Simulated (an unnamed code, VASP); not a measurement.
## GaSb in VASP and in the unnamed code

INCAR

```
PREC     = Accurate       # precision mode
ENCUT    = 600            # plane-wave cutoff, eV
EDIFF    = 1E-6           # SCF threshold, eV
ISMEAR   = -1             # smearing method
SIGMA    = 0.1            # smearing width, eV
LREAL    = False          # projectors in reciprocal space
LASPH    = True           # aspherical terms in the spheres
NELM     = 80             # most SCF steps
ALGO     = Normal         # electronic algorithm
ISIF     = 3              # what is computed and relaxed
LWAVE    = False          # write WAVECAR
LCHARG   = False          # write CHGCAR
GGA      = PE             # functional
IBRION   = 2              # ionic algorithm
NSW      = 60             # ionic steps
EDIFFG   = -0.005         # ionic threshold
```

File KPOINTS:

```
regular mesh
0
Gamma
  13 13 13
```

File POSCAR:

```
GaSb
1.0
    3.1426434160      0.0000000000      0.0000000000
    0.0000000000      3.1426434160      0.0000000000
    0.0000000000      0.0000000000      3.1426434160
Ga Sb
1 1
Direct
    0.0000000000      0.0000000000      0.0000000000
    0.5000000000      0.5000000000      0.5000000000
```

Input for the unnamed code:

```yaml
crystal:
  lattice:
    - [3.142643416, 0.0, 0.0]
    - [0.0, 3.142643416, 0.0]
    - [0.0, 0.0, 3.142643416]
  atoms:
    - { symbol: Ga, position: [0.0, 0.0, 0.0] }
    - { symbol: Sb, position: [0.5, 0.5, 0.5] }
kpoints:
  mp_grid: { grid: [13, 13, 13] }
scf:
  occupations: { method: fermi_dirac, width: 0.1 }
hamiltonian:
  xc: pbe
  pseudopotentials: { kind: paw }
output:
  forces: true
  stress: true
  write_density: true
  write_potential: true
  elf: true
  volumetric_format: npy
relax:
  f_tol: 0.005
  max_steps: 40
  cell: {}
```

Alike in both runs: task relaxation of cell and atoms; functional PBE; k mesh 13 × 13 × 13; occupations fermi-dirac, width 0.1 eV; no spin polarisation.

|  | VASP | unnamed code |
| --- | --- | --- |
| version | VASP 6.6.1 | unnamed code |
| potentials or method | VASP PAW PBE potentials, release 64 (Ga_d, Sb) | PAW with the unnamed code's default frozen-core files, scalar-relativistic |
| plane-wave cutoff (eV) | 600 | 420 |
| valence electrons in the cell | 18 | 28 |

VASP gave:

* relaxed volume (Å³/atom): 23.54
* relaxed cell length with the largest relative difference (Å): 3.611
* energy change over the relaxation (meV/atom): -960

Task: Which values does the unnamed code return?

Result: Relaxed volume (Å³/atom): 23.57; relaxed cell length with the largest relative difference (Å): 3.612; energy change over the relaxation (meV/atom): -956.

The two sets of potentials don't hold the same shells in valence.

Caveats: the volume moved by over 15 % (VASP); the bands computed are all filled at some k points, so no gap is given. Spin-orbit coupling is left out, which matters for the levels of Sb.

Run times:

- unnamed code: 25 s of wall time on 1 thread of an Intel Xeon Platinum 8488C (Sapphire Rapids), started by `dft run input.yaml --threads 1 --pin off --max-ram 2048MiB --backend cpu --events-out ev --progress --plain --runs-dir out`.

Each time is that of a single run on a host shared with other jobs, which can slow it. The unnamed code's time covers its whole relaxation, of 10 steps. The unnamed code was a development build.
